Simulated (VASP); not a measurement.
Wanted: the native input for a VASP 6.6.1 run.

| Property | Result |
| --- | --- |
| Task | relaxation of the atoms |
| Functional | PBE |
| Dispersion | D3(BJ) |
| Potentials or basis | VASP PAW PBE potentials, release 64 (Cl) |
| Cutoff | 520 eV |
| k mesh | 1 × 1 × 1 |
| Occupations | gaussian, width 0.02 eV |
| Spin | no spin polarisation |
| Further INCAR settings | ALGO = Normal; EDIFF = 1e-07; ISYM = 0; IBRION = 2; EDIFFG = -0.005; NSW = 90 |

The structure of Cl2 lies in POSCAR:

```
Cl
1.0
   10.0000000000      0.0000000000      0.0000000000
    0.0000000000     10.5000000000      0.0000000000
    0.0000000000      0.0000000000     11.0000000000
Cl
2
Direct
    0.5000000000      0.5000000000      0.4095454500
    0.5000000000      0.5000000000      0.5904545500
```

These files were run (other wordings do the same):

INCAR

```
SYSTEM = Cl
ALGO = Normal
EDIFF = 1E-7
EDIFFG = -0.005
ENCUT = 520
GGA = PE
IBRION = 2
ISIF = 2
ISMEAR = 0
ISYM = 0
IVDW = 12
LASPH = .TRUE.
LCHARG = .FALSE.
LREAL = .FALSE.
LWAVE = .FALSE.
NELM = 80
NSW = 90
PREC = Accurate
SIGMA = 0.02
```

KPOINTS

```
k-points
0
G
  1 1 1
  0 0 0
```

Potentials or basis: VASP PAW PBE potentials, release 64 (Cl).

Command:

```console
$ cat potpaw_PBE.64/Cl/POTCAR > POTCAR
$ mpirun -np 1 vasp_std > vasp.out
```

Results of the run:

The energy gained by relaxing is 0.1 meV/atom and the ionic steps are 3. The gap between the frontier levels is 3.06 eV. The dispersion energy per atom is -0.014 eV.

Wall time 3 min on 1 thread of Intel(R) Xeon(R) Platinum 8488C (Sapphire Rapids), on a shared host, peak memory 1 GiB.
